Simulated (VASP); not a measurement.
# Rh (Im-3m) in VASP: a series of runs, part 2 of 3

VASP 6.6.1. Earlier steps stand in the parts before.

## Step 3: Electric field gradients, PBE (volume scaled by 1.05, PAW files)

INCAR

```
  ALGO = Fast
  EDIFF = 1E-8
  ENCUT = 520
  GGA = PE
  ISIF = 2
  ISMEAR = -1
  LASPH = True
  LCHARG = False
  LEFG = True
  LREAL = False
  LWAVE = False
  NBANDS = 14
  NELM = 100
  PREC = Accurate
  SIGMA = 0.05
```

KPOINTS

```
k-points
0
Gamma
  16 16 16
```

POSCAR

```
Rh
1.0
   -1.5603997515      1.5603997515      1.5603997515
    1.5603997515     -1.5603997515      1.5603997515
    1.5603997515      1.5603997515     -1.5603997515
Rh
1
Direct
    0.0000000000      0.0000000000      0.0000000000
```

Potentials or basis: VASP PAW PBE potentials, release 64 (Rh_pv).

Launch:

```
$ cat potpaw_PBE.64/Rh_pv/POTCAR > POTCAR
$ mpirun -np 1 vasp_std > vasp.out
```

OUTCAR:

```text
EDIFF = 1E-8
   ENCUT = 520
   GGA = PE
   ISIF = 2
   ISMEAR = -1
   LASPH = True
   LREAL = False
   NELM = 100
   PREC = Accurate

 ion  position               nearest neighbor table
   1  0.000  0.000  0.000-

  LATTYP: Found a body centered cubic cell.
 ALAT       =     3.1207995030

  Lattice vectors:

 A1 = (  -1.5603997515,   1.5603997515,   1.5603997515)
[... 616 lines left out ...]
    total drift:                                0.000000     -0.000000      0.000000

  FREE ENERGIE OF THE ION-ELECTRON SYSTEM (eV)
  ---------------------------------------------------
  free  energy   TOTEN  =        -6.8901285141 eV

  energy  without entropy=       -6.8653762045  energy(sigma->0) =       -6.87775236

 Electric field gradients (V/A^2)
---------------------------------------------------------------------
 ion       V_xx      V_yy      V_zz      V_xy      V_xz      V_yz
---------------------------------------------------------------------
   1       0.000    -0.000    -0.000    -0.001    -0.001    -0.001
---------------------------------------------------------------------

 Electric field gradients after diagonalization (V/A^2)
 (convention: |V_zz| > |V_xx| > |V_yy|)
----------------------------------------------------------------------
 ion       V_xx      V_yy      V_zz     asymmetry (V_yy - V_xx)/ V_zz
----------------------------------------------------------------------
   1       0.001     0.001    -0.002       0.000
----------------------------------------------------------------------

           NMR quadrupolar parameters

 Cq : quadrupolar parameter    Cq=e*Q*V_zz/h
 eta: asymmetry parameters     (V_yy - V_xx)/ V_zz
 Q  : nuclear electric quadrupole moment in mb (millibarn)
----------------------------------------------------------------------
 ion       Cq(MHz)       eta       Q (mb)
----------------------------------------------------------------------
   1      -0.000       0.000       1.000
----------------------------------------------------------------------
```

OSZICAR:

```text
N       E                     dE             d eps       ncg     rms          rms(c)
DAV:   1     0.122986762457E+03    0.12299E+03   -0.88231E+03  4076   0.113E+03
DAV:   2    -0.569554821710E+01   -0.12868E+03   -0.12306E+03  4426   0.339E+02
DAV:   3    -0.729860011653E+01   -0.16031E+01   -0.15988E+01  5014   0.419E+01
DAV:   4    -0.730541044534E+01   -0.68103E-02   -0.68099E-02  4734   0.280E+00
DAV:   5    -0.730547884657E+01   -0.68401E-04   -0.68396E-04  5096   0.249E-01    0.813E+00
RMM:   6    -0.690076960007E+01    0.40471E+00   -0.71051E-01  4299   0.817E+00    0.301E+00
RMM:   7    -0.689245571318E+01    0.83139E-02   -0.18029E-02  4514   0.145E+00    0.154E+00
RMM:   8    -0.689023061486E+01    0.22251E-02   -0.34964E-03  4688   0.663E-01    0.113E-01
RMM:   9    -0.689012131376E+01    0.10930E-03   -0.40085E-04  4834   0.208E-01    0.201E-02
RMM:  10    -0.689012983872E+01   -0.85250E-05   -0.39528E-05  4968   0.792E-02    0.778E-03
RMM:  11    -0.689012785248E+01    0.19862E-05   -0.62223E-06  4949   0.322E-02    0.198E-03
RMM:  12    -0.689012826287E+01   -0.41039E-06   -0.13780E-06  5085   0.159E-02    0.598E-04
RMM:  13    -0.689012845042E+01   -0.18755E-06   -0.27786E-07  4904   0.700E-03    0.411E-04
RMM:  14    -0.689012853275E+01   -0.82332E-07   -0.73791E-08  3845   0.375E-03    0.155E-04
RMM:  15    -0.689012850014E+01    0.32608E-07   -0.20465E-08  3488   0.180E-03    0.743E-05
RMM:  16    -0.689012851139E+01   -0.11248E-07   -0.50396E-09  2547   0.889E-04    0.262E-05
RMM:  17    -0.689012851411E+01   -0.27203E-08   -0.11371E-09  2005   0.387E-04
   1 F= -.68901285E+01 E0= -.68777524E+01  d E =-.247523E-01
```

stdout:

```text
POSCAR found type information on POSCAR Rh
 POSCAR found :  1 types and       1 ions
 scaLAPACK will be used
 LDA part: xc-table for (Slater+PW92), standard interpolation
 POSCAR, INCAR and KPOINTS ok, starting setup
 FFT: planning ... GRIDC
 FFT: planning ... GRID_SOFT
 FFT: planning ... GRID
 WAVECAR not read
 entering main loop
WARNING in EDDRMM: call to ZHEGV failed, returncode =   8  4     13
WARNING in EDDRMM: call to ZHEGV failed, returncode =   8  4     14
WARNING in EDDRMM: call to ZHEGV failed, returncode =   8  4     14
 num prob WARNING in EDDRMM: call to ZHEGV failed, returncode =   8  4     13
 num prob RMM:  17    -0.689012851411E+01   -0.27203E-08   -0.11371E-09  2005   0.387E-04
ion   1
```

It took 15 s on 1 thread of Intel Xeon 6975P-C (Granite Rapids), shared host; peak memory 0.14 GiB.

Results:

```
Free energy            : -6.8901 eV
Pressure               : -10.0 GPa
Band gap on the k mesh : none (metal or under the smearing width)
```

Levels at points of the mesh, in eV from the Fermi level:
| k point | band 5 | band 6 | band 7 | band 8 | band 9 | band 10 |
| --- | --- | --- | --- | --- | --- | --- |
| (0.00, 0.00, 0.00) | -2.54 | -2.54 | -2.54 | -0.37 | -0.37 | 18.35 |
| (0.50, 0.00, 0.00) | -3.87 | -0.44 | -0.08 | 1.40 | 1.41 | 8.52 |
| (0.50, 0.50, 0.50) | -5.09 | 0.97 | 0.97 | 0.97 | 9.11 | 9.11 |

Electric field gradients, principal values (V/Å²):
```tsv
atom	Vxx	Vyy	Vzz
1 Rh	0.001	0.001	-0.002
```

## Step 4: Electric field gradients, PBE (volume scaled by 0.975, PAW files)

INCAR

```
SYSTEM = Rh
PREC = Accurate
ENCUT = 520
EDIFF = 1E-8
ISMEAR = -1
SIGMA = 0.05
LREAL = .FALSE.
LASPH = .TRUE.
NELM = 80
ALGO = Normal
ISIF = 2
LWAVE = .FALSE.
LCHARG = .FALSE.
GGA = PE
LEFG = .TRUE.
NBANDS = 14
```

KPOINTS

```
Automatic mesh
0
G
  16 16 16
  0 0 0
```

POSCAR

```
Rh
1.0
   -1.5223259294      1.5223259294      1.5223259294
    1.5223259294     -1.5223259294      1.5223259294
    1.5223259294      1.5223259294     -1.5223259294
Rh
1
Direct
    0.0000000000      0.0000000000      0.0000000000
```

Potentials or basis: VASP PAW PBE potentials, release 64 (Rh_pv).

Launch:

```
$ cat potpaw_PBE.64/Rh_pv/POTCAR > POTCAR
$ mpirun -np 1 vasp_std > vasp.out
```

OUTCAR:

```text
SYSTEM = Rh
   PREC = Accurate
   ENCUT = 520
   EDIFF = 1E-8
   ISMEAR = -1
   LREAL = .FALSE.
   LASPH = .TRUE.
   NELM = 80
   ISIF = 2
   GGA = PE

 ion  position               nearest neighbor table
   1  0.000  0.000  0.000-

  LATTYP: Found a body centered cubic cell.
 ALAT       =     3.0446518588

  Lattice vectors:

 A1 = (  -1.5223259294,   1.5223259294,   1.5223259294)
 A2 = (   1.5223259294,  -1.5223259294,   1.5223259294)
 A3 = (   1.5223259294,   1.5223259294,  -1.5223259294)

[... 612 lines left out ...]
    total drift:                                0.000000     -0.000000      0.000000

  FREE ENERGIE OF THE ION-ELECTRON SYSTEM (eV)
  ---------------------------------------------------
  free  energy   TOTEN  =        -6.9061306634 eV

  energy  without entropy=       -6.8833898807  energy(sigma->0) =       -6.89476027

 Electric field gradients (V/A^2)
---------------------------------------------------------------------
 ion       V_xx      V_yy      V_zz      V_xy      V_xz      V_yz
---------------------------------------------------------------------
   1      -0.000    -0.000    -0.000     0.001     0.001     0.001
---------------------------------------------------------------------

 Electric field gradients after diagonalization (V/A^2)
 (convention: |V_zz| > |V_xx| > |V_yy|)
----------------------------------------------------------------------
 ion       V_xx      V_yy      V_zz     asymmetry (V_yy - V_xx)/ V_zz
----------------------------------------------------------------------
   1      -0.001    -0.001     0.001       0.000
----------------------------------------------------------------------

           NMR quadrupolar parameters

 Cq : quadrupolar parameter    Cq=e*Q*V_zz/h
 eta: asymmetry parameters     (V_yy - V_xx)/ V_zz
 Q  : nuclear electric quadrupole moment in mb (millibarn)
----------------------------------------------------------------------
 ion       Cq(MHz)       eta       Q (mb)
----------------------------------------------------------------------
   1       0.000       0.000       1.000
----------------------------------------------------------------------
```

OSZICAR:

```text
N       E                     dE             d eps       ncg     rms          rms(c)
DAV:   1     0.120530116035E+03    0.12053E+03   -0.88398E+03  4076   0.115E+03
DAV:   2    -0.576672848286E+01   -0.12630E+03   -0.12090E+03  4510   0.340E+02
DAV:   3    -0.730865182897E+01   -0.15419E+01   -0.15387E+01  4888   0.414E+01
DAV:   4    -0.731457879355E+01   -0.59270E-02   -0.59265E-02  4732   0.262E+00
DAV:   5    -0.731463482155E+01   -0.56028E-04   -0.56027E-04  4956   0.224E-01    0.989E+00
DAV:   6    -0.692257028274E+01    0.39206E+00   -0.71324E-01  4354   0.111E+01    0.384E+00
DAV:   7    -0.690898057298E+01    0.13590E-01   -0.15280E-02  4924   0.140E+00    0.183E+00
DAV:   8    -0.690619465496E+01    0.27859E-02   -0.28345E-03  4246   0.697E-01    0.147E-01
DAV:   9    -0.690612929191E+01    0.65363E-04   -0.55837E-05  4762   0.101E-01    0.122E-02
DAV:  10    -0.690613075348E+01   -0.14616E-05   -0.24871E-06  4594   0.190E-02    0.185E-03
DAV:  11    -0.690613059099E+01    0.16249E-06   -0.79775E-08  4786   0.348E-03    0.414E-04
DAV:  12    -0.690613065897E+01   -0.67986E-07   -0.34764E-09  2972   0.809E-04    0.663E-05
DAV:  13    -0.690613066337E+01   -0.43960E-08   -0.15102E-10  2252   0.152E-04
   1 F= -.69061307E+01 E0= -.68947603E+01  d E =-.227408E-01
```

stdout:

```text
POSCAR found type information on POSCAR Rh
 POSCAR found :  1 types and       1 ions
 scaLAPACK will be used
 LDA part: xc-table for (Slater+PW92), standard interpolation
 POSCAR, INCAR and KPOINTS ok, starting setup
 FFT: planning ... GRIDC
 FFT: planning ... GRID_SOFT
 FFT: planning ... GRID
 WAVECAR not read
 entering main loop
ion   1
```

Wall time 11 s (1 thread of Intel Xeon 6975P-C (Granite Rapids), shared host); peak memory 0.14 GiB.

Results:

- Free energy: -6.9061 eV
- Pressure: 6.4 GPa
- Band gap on the k mesh: none (metal or under the smearing width)

Electric field gradients, principal values (V/Å²):
```csv
atom,Vxx,Vyy,Vzz
1 Rh,-0.001,-0.001,0.001
```

[end of part 2 of 3]
